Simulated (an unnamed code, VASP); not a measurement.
**Si27BC26 (B_C) in two plane-wave programs**

One calculation is typed for both programs; each brings its own data sets. How far apart do they land? The structure shown is the start of the unnamed-code relaxation below; VASP solves that cell, so the two are compared at the walk's first step.

Main program and level: unnamed code; plane waves, with VASP 6.6.1 beside it; r2SCAN.

## (1) Set-up

The cell holds 54 atoms: 27 Si, 26 C and 1 B. Cell: a = 9.242 Å, b = 9.242 Å, c = 9.242 Å, α = 60.0°, β = 60.0°, γ = 60.0°. It derives from SiC (SiC (F-43m)). Nearest the centre at fractional (0.417, 0.417, 0.417): B54 at 0.05 Å, Si23 at 1.87 Å, Si17 at 1.91 Å, Si14 at 1.92 Å, Si15 at 1.92 Å, C38 at 3.04 Å, C43 at 3.04 Å, C46 at 3.05 Å.

Structure file:

```xyz
54
Lattice="0.0000 6.5349 6.5349 6.5349 0.0000 6.5349 6.5349 6.5349 0.0000" Properties=species:S:1:pos:R:3 pbc="T T T"
Si   13.0249    6.5547    6.5253
Si    8.7179    8.7483   13.0345
Si    4.3882   10.8534    6.5277
Si    2.1780    6.5605    8.6702
Si    4.3630    2.2214    2.1539
Si    6.5243   10.8433    8.7214
Si    4.3497    0.0489    4.3487
Si    6.5341    2.1879    4.4057
Si    8.7018    4.3917    4.3229
Si    0.0417    2.1737    2.2055
Si    8.7025    4.3227    8.6780
Si    4.3349    6.5452    2.2222
Si    2.1611    2.1884    4.3107
Si    4.3193    4.3725    4.3273
Si    6.5813    6.5338    4.3380
Si   10.8667    8.6731    6.5181
Si    6.5624    4.3225    6.5108
Si    8.6874    6.5761    6.5232
Si    6.5336   10.8740    4.4034
Si    8.6641    6.5332   10.9009
Si    4.3632    8.7026    4.4050
Si    2.1934    4.3965    6.5609
Si    4.4033    6.5299    6.5521
Si    6.5580    8.6958    6.5757
Si   10.8515   10.8632    8.7231
Si    6.5098    6.5206    8.7540
Si    8.7253    8.6647    8.7130
C     1.0997    1.1101    1.0450
C     3.2265    3.2432    1.0739
C     5.4400    5.4627    1.1358
C     3.3116    1.0930    3.2906
C     5.4825    3.2415    3.2456
C     7.5776    5.4272    3.2655
C     5.4002    1.1029    5.4303
C     7.6665    3.2619    5.4715
C     9.8175    5.4893    5.4651
C     1.0906    3.3062    3.2359
C     3.2919    5.4775    3.2974
C     5.4317    7.6718    3.2724
C     3.2867    3.2739    5.4914
C     7.6678    7.6191    5.4220
C     5.4080    3.2773    7.6553
C     7.6214    5.4504    7.5743
C     9.8093    7.6339    7.5755
C     1.0564    5.4079    5.4470
C     3.2881    7.5975    5.4827
C     5.4403    9.7541    5.4578
C     3.2990    5.4072    7.6204
C     5.4590    7.5954    7.6629
C     7.6385    9.7667    7.5921
C     5.4027    5.4247    9.8168
C     7.6246    7.6381    9.7543
C     9.8028    9.7548    9.7867
B     5.4347    5.4742    5.4061
```

## (2) the unnamed code: relaxation, r2SCAN

The unnamed code runs on its PAW soft_1 files.

The two programs are compared at the cell with which this relaxation starts, whose forces are those of its first step.

File input.yaml:

```yaml
crystal:
  lattice:
    - [0.0, 2.17829624, 2.17829624]
    - [2.17829624, 0.0, 2.17829624]
    - [2.17829624, 2.17829624, 0.0]
  atoms:
    - { symbol: Si, position: [0.0, 0.0, 0.0] }
    - { symbol: C, position: [0.25, 0.25, 0.25] }
  supercell: [3, 3, 3]
  defects: [{ substitution: { at: 27, symbol: B } }]
basis:
  ecutwfc: 500
  xc_grid: 2
hamiltonian:
  xc: r2scan
  pseudopotentials: { kind: paw, paw: { folder: soft_1 } }
kpoints:
  mp_grid: { grid: [2, 2, 2], shift: [0.5, 0.5, 0.5] }
magnetization:
  spin_polarized: true
  initial_magnetization: 1
  spin_locking: { lock_magnetization: hard }
scf:
  occupations: { method: fixed }
  max_iter: 80
output:
  forces: true
  charged_corrections: { epsilon: 7.06, static_epsilon: 10.43 }
relax:
  f_tol: 0.02
  max_steps: 80
  random_displacement: { amplitude: 0.05, seed: 8434 }
checkpoint:
  write: "../q0_M1.relax.run"
  compress: false
  write_wavefunctions: true
  write_every: 100000
```

The run is started by

```console
> dft run input.yaml --threads 4 --pin off --max-ram 7536MiB --backend cpu --events-out ev --progress --plain --runs-dir out
```

Numbers of over 12 decimals in the logs are rounded to 6 here.

What it wrote:

```text
Warning: This run holds its total moment fixed (magnetization.spin_locking.lock_magnetization: hard) and mixes its density by anderson or broyden (scf.mixing.algorithm, typed or taken by auto). Slabs with a fixed moment have converged under broyden above another state at the same moment, at the default mixing steps and at smaller ones, and under scf.lower_state_search: standard, light or off a state that such a mixer [...]
Engine: dft, aarch64-unknown-linux-gnu
Pseudopotentials: kind: paw
Pseudopotential: Si, paw, valence charge 4, recommended cutoff 500 eV (meta_gga), soft_1/Si.paw
Pseudopotential: C, paw, valence charge 4, recommended cutoff 500 eV (meta_gga), soft_1/C.paw
Pseudopotential: B, paw, valence charge 3, recommended cutoff 500 eV (meta_gga), soft_1/B.paw
Functional definition: r2SCAN
  parameter k0 = 0.174
  parameter k1 = 0.065
  parameter a1 = 4.9479
  exchange = r2scan_x(k0 = k0, k1 = k1, a1 = a1)
  correlation = r2scan_c
Crystal: 54 atoms, lattice volume = 558.142 Å³
Basis set: ecut = 500 eV, 14163 PW (Γ), exchange–correlation on 144×144×144 points (8 copies of the dense FFT grid, shifted against one another)
Bands: 162, of which v1, the nominal top of the filled ones, is band 108 counted from 1 (107 counted from 0)
Symmetry: 1 space group operations
k-points: 4 of 8 (time reversal used)
Non-local potential: Si, projectors of the file, l = 0: 2, l = 1: 2, l = 2: 1
Non-local potential: C, projectors of the file, l = 0: 2, l = 1: 2, l = 2: 1
Non-local potential: B, projectors of the file, l = 0: 2, l = 1: 2, l = 2: 1
PAW form: soft (Blöchl's): semilocal exchange-correlation on the pseudo side does not see the compensation charge
PAW frozen core: Si, regenerated for the run's functional (the file was generated under x = pbe(κ = 0.804, μ = 0.219515), c = pbe(β = 0.066725))
PAW frozen core: C, regenerated for the run's functional (the file was generated under x = pbe(κ = 0.804, μ = 0.219515), c = pbe(β = 0.066725))
PAW frozen core: B, regenerated for the run's functional (the file was generated under x = pbe(κ = 0.804, μ = 0.219515), c = pbe(β = 0.066725))
PAW one-centre angular grid: Si, 302 points (default); XC on 160 Gauss nodes
PAW one-centre angular grid: C, 302 points (default); XC on 219 of its mesh's 2255 points in the sphere
PAW one-centre angular grid: B, 302 points (default); XC on 223 of its mesh's 2233 points in the sphere
Initial density: superposition of atomic densities (chi_scale 0.1, normalization cell)
Starting moments: Σ|m| = 1 μB on 54 of 54 sites
Initial wavefunctions: pseudopotential atomic-orbital guess
Functional: x = r2scan, c = r2scan; τ floored in thin density (d = 2e-4 eV/Å³)
SCF iter   1: F=—  HF=-24002.888719 eV  |F-HF|=—  |Δ(HF+E_count)|=         —  Δρ=7.23e-2 (↑7.23e-2 ↓7.10e-2)  dr2=1.43e2  dr2_τ=3.71e0  dr2_m=3.82e-2  M=1.000 μB ∫|m|=1.002 μB  β_m=1.20  ethr=3.10e-3  ⟨swp⟩=5.0  Hψ=4546  notcnv=0  defer=406
preconditioner: auto → Resta (q_TF=auto, 2.327 Å⁻¹)  ε∞=3.9  [insulator: Δε(μ)=0.106 eV  Ē_g=13.619 eV  n_scr=112 (ndim 8)  ℏωp=23.0 eV  f_vac=0.000  ε∞_Penn≈3.9]
spin=Collinear: Resta preconditioning applied to the charge; magnetization (m = ρ↑ − ρ↓) channel mixes plain (no charge-response kernel on spin).
SCF iter   2: F=—  HF=-23975.015295 eV  |F-HF|=—  |Δ(HF+E_count)|=    2.79e1  Δρ=4.21e-2 (↑4.21e-2 ↓4.19e-2)  dr2=4.75e1  dr2_τ=1.87e-1  dr2_m=1.22e-3  M=1.000 μB ∫|m|=1.123 μB  β_m=1.20  ethr=3.10e-3  ⟨swp⟩=3.0  Hψ=2276  notcnv=0  defer=411  κ⁻¹=1.0e0(r=1)
SCF iter   3: F=—  HF=-23966.019361 eV  |F-HF|=—  |Δ(HF+E_count)|=    9.00e0  Δρ=1.58e-2 (↑1.57e-2 ↓1.58e-2)  dr2=3.93e0  dr2_τ=1.76e-2  dr2_m=1.46e-3  M=1.000 μB ∫|m|=1.180 μB  β_m=1.20  ethr=3.10e-3  ⟨swp⟩=3.0  Hψ=1840  notcnv=0  defer=414  κ⁻¹=6.2e-2(r=2)
SCF iter   4: F=—  HF=-23966.390214 eV  |F-HF|=—  |Δ(HF+E_count)|=   3.71e-1  Δρ=1.03e-2 (↑1.03e-2 ↓1.03e-2)  dr2=1.36e0  dr2_τ=7.33e-3  dr2_m=1.89e-4  M=1.000 μB ∫|m|=1.145 μB  β_m=1.20  ethr=1.83e-3  ⟨swp⟩=3.0  Hψ=2023  notcnv=0  defer=417  κ⁻¹=3.7e-3(r=3)
SCF iter   5: F=—  HF=-23966.612773 eV  |F-HF|=—  |Δ(HF+E_count)|=   2.23e-1  Δρ=1.47e-3 (↑1.24e-3 ↓1.47e-3)  dr2=4.06e-2  dr2_τ=4.25e-4  dr2_m=7.14e-4  M=1.000 μB ∫|m|=1.108 μB  β_m=1.20  ethr=6.34e-4  ⟨swp⟩=2.6  Hψ=1691  notcnv=0  defer=414  κ⁻¹=1.1e-4(r=4)
[...]
k-point 2 ↑: bands = [... 104 lower, 8.7805, 8.8065, 9.2325, 9.3748, 11.5912, 12.8371, 12.8473, 13.3795, ... 50 higher]
  k-point 3 ↓: bands = [... 104 lower, 8.8938, 8.9308, 9.2986, 9.7210, 11.6016, 12.8607, 12.8677, 13.4000, ... 50 higher]
--- Relaxed structure (7 steps of the walk, 5 accepted, 0 SCFs on fresh bases) ---
  F+E_penalty+E_count = -23968.23373302 eV   max|allowed force component| = 1.398e-2 eV/Å
  atoms:
    - { symbol: Si, position: [-0.000190508, -2.4204768668133756e-5, -0.000194037] }
    - { symbol: C, position: [0.083223, 0.083387, 0.083030] }
    - { symbol: Si, position: [5.433359240033416e-5, 0.00020318, 0.333152] }
    - { symbol: C, position: [0.083200, 0.083372, 0.416217] }
    - { symbol: Si, position: [1.0543051918472e-5, 0.000153691, 0.666428] }
    - { symbol: C, position: [0.083317, 0.083483, 0.749768] }
    - { symbol: Si, position: [0.000300433, 0.332983, 0.000349926] }
    - { symbol: C, position: [0.083242, 0.416516, 0.083028] }
    - { symbol: Si, position: [-0.0002081, 0.333508, 0.333405] }
    - { symbol: C, position: [0.080625, 0.416554, 0.416237] }
    - { symbol: Si, position: [0.000199219, 0.333502, 0.665695] }
    - { symbol: C, position: [0.081832, 0.417286, 0.750433] }
    - { symbol: Si, position: [-0.000200285, 0.666716, 4.380405018683531e-5] }
    - { symbol: C, position: [0.083153, 0.749966, 0.083394] }
    - { symbol: Si, position: [-8.568241454487424e-5, 0.666162, 0.333467] }
    - { symbol: C, position: [0.080619, 0.751984, 0.416943] }
    - { symbol: Si, position: [-0.000497783, 0.667229, 0.666687] }
    - { symbol: C, position: [0.083219, 0.750105, 0.749989] }
    - { symbol: Si, position: [0.332828, 0.000453909, 0.00033929] }
    - { symbol: C, position: [0.416352, 0.083407, 0.083012] }
    - { symbol: Si, position: [0.333362, -5.8693769638878956e-5, 0.333407] }
    - { symbol: C, position: [0.416379, 0.080787, 0.416236] }
    - { symbol: Si, position: [0.333337, 0.000350701, 0.665705] }
    - { symbol: C, position: [0.417128, 0.081969, 0.750446] }
    - { symbol: Si, position: [0.333377, 0.333527, -0.000250894] }
    - { symbol: C, position: [0.416449, 0.416613, 0.080279] }
    - { symbol: Si, position: [0.331214, 0.331365, 0.331069] }
    - { symbol: B, position: [0.416312, 0.416578, 0.413410] }
    - { symbol: Si, position: [0.332309, 0.332415, 0.672763] }
    - { symbol: C, position: [0.416843, 0.417002, 0.751462] }
    - { symbol: Si, position: [0.333159, 0.666156, 0.000209813] }
    - { symbol: C, position: [0.416633, 0.751383, 0.081454] }
    - { symbol: Si, position: [0.330495, 0.672889, 0.333259] }
    - { symbol: C, position: [0.416316, 0.752223, 0.416687] }
    - { symbol: Si, position: [0.333284, 0.667152, 0.666563] }
    - { symbol: C, position: [0.416545, 0.750224, 0.750084] }
    - { symbol: Si, position: [0.666555, -4.016958663716208e-5, 3.533055072085789e-5] }
    - { symbol: C, position: [0.749807, 0.083319, 0.083384] }
    - { symbol: Si, position: [0.666012, 5.583674976128439e-5, 0.333468] }
    - { symbol: C, position: [0.751818, 0.080773, 0.416954] }
    - { symbol: Si, position: [0.667064, -0.000347533, 0.666704] }
    - { symbol: C, position: [0.749969, 0.083369, 0.749980] }
    - { symbol: Si, position: [0.666001, 0.333328, 0.000194233] }
    - { symbol: C, position: [0.751200, 0.416803, 0.081478] }
    - { symbol: Si, position: [0.672739, 0.330624, 0.333284] }
    - { symbol: C, position: [0.752056, 0.416468, 0.416701] }
    - { symbol: Si, position: [0.666993, 0.333440, 0.666575] }
    - { symbol: C, position: [0.750078, 0.416697, 0.750087] }
    - { symbol: Si, position: [0.666425, 0.666591, 0.000371458] }
    - { symbol: C, position: [0.749753, 0.749905, 0.083561] }
    - { symbol: Si, position: [0.666367, 0.666522, 0.333645] }
    - { symbol: C, position: [0.749775, 0.749935, 0.416802] }
    - { symbol: Si, position: [0.666565, 0.666710, 0.666741] }
    - { symbol: C, position: [0.749727, 0.749873, 0.750417] }
```

Elapsed: 8 min, on 4 threads of Arm Neoverse V1, shared host; peak memory 3.2 GiB.

## (3) VASP: single point, r2SCAN, start cell

The same cell, functional and mesh now go to VASP, with its own data sets.

Lines of VASP's logs that name or quote its potential files are left out.

File INCAR:

```
SYSTEM = Si27BC26
PREC = Accurate
ENCUT = 580
EDIFF = 1E-06
NELM = 200
ISMEAR = 0
SIGMA = 0.01
LREAL = Auto
ALGO = Normal
METAGGA = R2SCAN
LASPH = .TRUE.
NBANDS = 152
ISPIN = 2
MAGMOM = -0 0 0 0 0 -0 0 -0 -0 0 0 -0 0 -0 0.02 -0 0.01 0 0 -0 -0 -0 0.01 0 -0 0 -0 0 0.01 0 0.01 0.01 0.05 0 0.03 0 0.01 0.01 0.05 0.02 0.02 0.05 0.01 0.01 0 0.03 0 0.05 0.01 0.01 0 0.01 0.01 0.16
LORBIT = 11
LWAVE = .FALSE.
LCHARG = .FALSE.
ISIF = 2
ISYM = 0
NUPDOWN = 1
GGA_COMPAT = .FALSE.
LMIXTAU = .TRUE.
KPAR = 4
```

File POSCAR:

```
Si27BC26
1.0
    0.0000000000      6.5348887282      6.5348887282
    6.5348887282      0.0000000000      6.5348887282
    6.5348887282      6.5348887282      0.0000000000
Si C B
27 26 1
Direct
    0.0042147619      0.9943122214      0.9988206379
    0.9996345003      0.9949738241      0.3390796067
    0.9941201753      0.0047834020      0.6667216813
    0.9986904903      0.3280694728      0.0052248020
    0.0009437039      0.3286504314      0.3389930712
    0.9977554323      0.3368335853      0.6615408739
    0.0036618068      0.6617905338      0.0038178921
    0.0045495036      0.6696255563      0.3302499231
    0.0009734672      0.6605303747      0.6710662847
    0.3318786425      0.0056236612      0.0007536471
    0.3288703281      0.9990772605      0.3326153039
    0.3391356903      0.0009085082      0.6624363750
    0.3319149094      0.3277362613      0.0029628661
    0.3351584994      0.3270238544      0.3339405751
    0.3282798819      0.3355465703      0.6715561171
    0.3308800027      0.6665550373      0.9963215900
    0.3267752656      0.6695351952      0.3346788432
    0.3375699406      0.6606472091      0.6687347225
    0.6690093255      0.0048241831      0.9949849949
    0.6710092830      0.9970943652      0.3287284741
    0.6690618130      0.0050159232      0.6626578784
    0.6705525805      0.3334293192      0.0022223026
    0.6640313524      0.3386085199      0.3351980563
    0.6666859500      0.3395530654      0.6639902652
    0.6683159701      0.6665287935      0.9940165010
    0.6706142495      0.6689638771      0.3271958543
    0.6620176226      0.6712926084      0.6638918703
    0.0807555449      0.0791558237      0.0891221755
    0.0834424307      0.0808919665      0.4128403883
    0.0886434374      0.0851677853      0.7472814310
    0.0820261863      0.4215193425      0.0852346571
    0.0768657311      0.4197907744      0.4191635258
    0.0853194328      0.4143897643      0.7451770340
    0.0866906880      0.7442813799      0.0820870901
    0.0816251083      0.7556472964      0.4175231000
    0.0869834245      0.7493145184      0.7530096081
    0.4171110807      0.0780672053      0.0888253074
    0.4195178547      0.0850598263      0.4186763714
    0.4217756590      0.0789877260      0.7521935268
    0.4191869386      0.4211386168      0.0818050654
    0.4111265106      0.4185736152      0.7547840836
    0.4227038309      0.7487536060      0.0788089165
    0.4134169857      0.7456417703      0.4206220051
    0.4131781140      0.7460653429      0.7550033681
    0.7497053437      0.0838171884      0.0778441717
    0.7492184953      0.0897755914      0.4133855391
    0.7476548880      0.0875307176      0.7449685377
    0.7443501645      0.4217550772      0.0830798385
    0.7497681604      0.4228383397      0.4125224793
    0.7437232219      0.4180508060      0.7508246435
    0.7527894054      0.7494210236      0.0773300084
    0.7473583259      0.7452975410      0.4214528532
    0.7451370945      0.7524683594      0.7475963560
    0.4166601932      0.4106125003      0.4210243073
```

File KPOINTS:

```
Points of the shifted mesh
8
Reciprocal
 0.2500000000  0.2500000000  0.2500000000 1
 0.2500000000  0.2500000000  0.7500000000 1
 0.2500000000  0.7500000000  0.2500000000 1
 0.2500000000  0.7500000000  0.7500000000 1
 0.7500000000  0.2500000000  0.2500000000 1
 0.7500000000  0.2500000000  0.7500000000 1
 0.7500000000  0.7500000000  0.2500000000 1
 0.7500000000  0.7500000000  0.7500000000 1
```

Potentials, in the order of the species: Si, C and B (PBE family, release 64).

The run is started by

```console
> mpirun -np 8 vasp_std
```

What it wrote:

```text
[banner, memory and clock lines left out]
running    8 mpi-ranks, on    1 nodes
[...]
|                                                                             |
|           W    W    AA    RRRRR   N    N  II  N    N   GGGG   !!!           |
|           W    W   A  A   R    R  NN   N  II  NN   N  G    G  !!!           |
|           W    W  A    A  R    R  N N  N  II  N N  N  G       !!!           |
|           W WW W  AAAAAA  RRRRR   N  N N  II  N  N N  G  GGG   !            |
|           WW  WW  A    A  R   R   N   NN  II  N   NN  G    G                |
|           W    W  A    A  R    R  N    N  II  N    N   GGGG   !!!           |
|                                                                             |
|     For optimal performance we recommend to set                             |
|       NCORE = 2 up to number-of-cores-per-socket                            |
|     NCORE specifies how many cores store one orbital (NPAR=cpu/NCORE).      |
|     This setting can greatly improve the performance of VASP for DFT.       |
[...]
|                                                                             |
|     You enforced a specific xc type in the INCAR file but a different       |
|     [... a line on the potential file left out ...]
|     I HOPE YOU KNOW WHAT YOU ARE DOING!                                     |
|                                                                             |

 LDA part: xc-table for (None), standard interpolation
 POSCAR, INCAR and KPOINTS ok, starting setup
[...]
entering main loop
       N       E                     dE             d eps       ncg     rms          rms(c)
DAV:   1     0.565867556427E+03    0.56587E+03   -0.10745E+05  4864   0.144E+03
DAV:   2    -0.519524127395E+03   -0.10854E+04   -0.10253E+04  5968   0.246E+02
DAV:   3    -0.593550427017E+03   -0.74026E+02   -0.73151E+02  5984   0.591E+01
DAV:   4    -0.595056443645E+03   -0.15060E+01   -0.15007E+01  5984   0.926E+00
[...]
DAV:  18    -0.515120134814E+03    0.76058E-05   -0.37297E-05  5488   0.175E-02    0.545E-02
DAV:  19    -0.515120142492E+03   -0.76780E-05   -0.85120E-06  5752   0.695E-03    0.592E-02
DAV:  20    -0.515120143292E+03   -0.79977E-06   -0.73677E-06  5376   0.707E-03
   1 F= -.51512014E+03 E0= -.51512014E+03  d E =-.574658E-05  mag=     1.0000
```

OUTCAR, selected parts (step 3):

```text
  FREE ENERGIE OF THE ION-ELECTRON SYSTEM (eV)
  ---------------------------------------------------
  free  energy   TOTEN  =      -515.1201432920 eV

  energy  without entropy=     -515.1201375454  energy(sigma->0) =     -515.12014042

 magnetization (x)
# of ion       s       p       d       tot
------------------------------------------
    1       -0.000  -0.000   0.000  -0.000
    2       -0.000   0.004   0.000   0.003
    3       -0.000   0.000   0.000   0.000
    4       -0.001   0.005   0.000   0.004
    5       -0.000   0.002   0.000   0.002
    6       -0.001  -0.001   0.000  -0.002
    7       -0.000   0.000   0.000  -0.000
    8       -0.000  -0.001   0.000  -0.001
    9       -0.001  -0.001   0.000  -0.002
   10       -0.001   0.007   0.000   0.005
   11       -0.000   0.003   0.000   0.003
   12       -0.001  -0.002   0.000  -0.002
   13       -0.001   0.003   0.000   0.002
[...]
--------------------------------------------------
tot          0.017   0.609   0.000   0.627
```

SCAN-type functionals tend to overstate the moments of itinerant magnets.

## (4) Comparison

Known differences besides the potentials themselves: VASP starts from the moments at which the unnamed code ended; VASP keeps PBE cores, the unnamed code makes them for the functional; fixed occupations in the unnamed code, narrow Gaussian smearing in VASP; the cutoff is 500 eV in the unnamed code and 580 eV in VASP (PREC = Accurate, projectors in real space). Total energies have different zeros and are not compared.

Forces on 10 of the 54 atoms, those with the largest forces and the largest differences (eV/Å; atoms numbered as in POSCAR):

```csv
atom,"unnamed code x, y, z","VASP x, y, z"
Si11,"0.352, 1.905, 0.164","0.331, 2.005, 0.149"
Si15,"-0.135, 1.104, -0.058","-0.247, 1.304, -0.038"
Si16,"0.466, 1.647, 0.556","0.477, 1.640, 0.575"
Si23,"-0.825, 0.447, 0.708","-0.883, 0.713, 0.621"
C31,"-1.433, 0.733, -1.520","-1.423, 0.688, -1.511"
C33,"1.353, 0.296, -1.097","1.325, 0.204, -1.062"
C38,"-1.982, -0.572, -1.158","-1.990, -0.647, -1.160"
C40,"-1.117, -0.131, -1.489","-1.118, -0.146, -1.468"
C52,"-0.421, -0.674, 1.753","-0.432, -0.668, 1.756"
B54,"0.122, -1.006, 0.049","0.288, -1.329, 0.109"
```

The forces differ by 58 meV/Å r.m.s., which is 7.3 % of the r.m.s. force of 0.788 eV/Å (both taken over all components). VASP's last cycles still show a density residual of 6e-03, so its state may not be settled. Moments aren't recorded for both runs of this pair, so they may hold unlike magnetic states.

## (5) Results

| Quantity | Value |
| --- | --- |
| r.m.s. force difference (single point, r2SCAN, start cell) | 7.3 % of the r.m.s. force |

The r.m.s. force difference is 7.3 % of the r.m.s. force (single point, r2SCAN, start cell), beyond the 3 % picked in this series as the mark of a large difference. What causes the difference of the single point, r2SCAN, start cell pair stays open here. How closely two codes agree says nothing of how well the functional describes the real material.

[Lines on the potential files, build, host, timing and source positions are cut from VASP's logs without a mark.]

[Logs are printed without paths, hosts, clocks, repeated set-up lines and the standing remarks that a program may print on its own settings, such as how far it seeks lower states.]

[Hosts, paths, dates, database ids (printed as entryN), source tags and the programs' standing remarks are cut or masked in the printed files.]

[VASP runs that did not converge can be left out without a line of their own.]
